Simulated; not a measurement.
Crystal: LuN, rock salt type, 2 atoms in the cell.

Theory: HSE06, plane waves, PAW datasets (generated hard set).

Cutoff 700 eV; exchange singularity: regularized; k-mesh 4×4×4 Γ-centred; Fermi–Dirac smearing of 0.05 eV; no spin polarisation; no spin–orbit coupling.

The fit to the energies gives V₀ = 13.516 Å³/atom (a₀ = 4.764 Å), B₀ = 185 GPa, B₀′ = 4.16.

(1) What pressure does the program print at V = 12.807 Å³/atom, and how far above the lowest computed point (V = 13.616 Å³/atom) does the energy lie?

Answers

(1) 11.13 GPa and 23.05 meV/atom. All points:

```tsv
V (Å³/atom)	a (Å)	E − E(min) (meV/atom)	P (GPa)
12.403	4.6295	60.79	18.97
12.807	4.6793	23.05	11.13
13.212	4.7281	3.67	4.41
13.616	4.7758	0.00	-1.35
14.021	4.8226	9.79	-6.29
```

The stress includes the program's correction for the finite plane-wave basis.

The k-mesh is coarse, so these values belong to this mesh and can lie far from the converged ones. Potentials made with PBE were used with another functional.
